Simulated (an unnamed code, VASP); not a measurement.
# Two plane-wave programs on CdTe

Contents of POSCAR:

```
CdTe
1.0
   -0.0790469183      3.2799551172      3.2799551172
    3.2799551172     -0.0790469183      3.2799551172
    3.2009081989      3.2009081989      0.0000000000
Cd Te
1 1
Direct
   -0.0047450129     -0.0047450129      0.0047450129
    0.2547450129      0.2547450129      0.2452549871
```

Contents of INCAR.step1:

```
ALGO = Normal ; EDIFF = 1E-4
ENCUT = 520 ; GGA = PE
ISMEAR = 0 ; LASPH = True
LCHARG = False ; LREAL = False
LWAVE = True ; NBANDS = 16
NELM = 100 ; PREC = Accurate
SIGMA = 0.01
```

INCAR.step2

```
ALGO = Normal ; EDIFF = 1E-7
ENCUT = 520 ; ISIF = 2
ISMEAR = 0 ; ISTART = 1
LASPH = True ; LCHARG = False
LMIXTAU = True ; LREAL = False
LWAVE = False ; METAGGA = R2SCAN
NBANDS = 16 ; NELM = 100
PREC = Accurate ; SIGMA = 0.01
```

Contents of KPOINTS:

```
k-points
0
Gamma
  6 6 6
```

Input for the unnamed code:

```yaml
crystal:
  lattice:
    - [-0.0790469183, 3.2799551172, 3.2799551172]
    - [3.2799551172, -0.0790469183, 3.2799551172]
    - [3.2009081989, 3.2009081989, 0.0]
  atoms:
    - { symbol: Cd, position: [-0.0047450129, -0.0047450129, 0.0047450129] }
    - { symbol: Te, position: [0.2547450129, 0.2547450129, 0.2452549871] }
kpoints:
  mp_grid: { grid: [6, 6, 6] }
  band_path:
    path:
      - [0.0, 0.0, 0.0]
      - [-0.5, -0.5, 0.0]
      - [-0.375, -0.375, 0.25]
      - [-0.375, 0.0, 0.375]
      - [0.0, 0.0, 0.5]
      - [-0.5, -0.25, 0.25]
    npoints: 1
hamiltonian:
  xc: r2scan
scf:
  occupations: { method: fixed }
  n_extra_bands: 4
output:
  forces: true
  stress: true
  eigenvalues: true
```

Change from the starting cell: shear_xy strain -4.8%.

Alike in both runs: task single point; functional r2SCAN; k mesh 6 × 6 × 6; no spin polarisation.

|  | VASP | unnamed code |
| --- | --- | --- |
| version | VASP 6.6.1 | unnamed code |
| potentials or method | VASP PAW PBE potentials, release 64 (Cd, Te) | plane waves, PAW |
| plane-wave cutoff (eV) | 520 | 500 |
| occupations | gaussian, width 0.01 eV | fixed |
| valence electrons in the cell | 18 | 36 |

The unnamed code gave:

```
gap on the k mesh at the Fermi level (eV)       : 1.02
pressure (GPa)                                  : 0.0
largest component of the traceless stress (GPa) : 0.96
```

**Question.** Estimate VASP's values.

**Answer.** gap on the k mesh at the Fermi level (eV): 1.01; pressure (GPa): 0.1; largest component of the traceless stress (GPa): 0.97.

The two sets of potentials don't hold the same shells in valence.

Caveats: the PAW data sets were made with another functional, which shifts forces and pressure a little (VASP); spin-orbit coupling is left out, which moves the levels of the heavy elements.
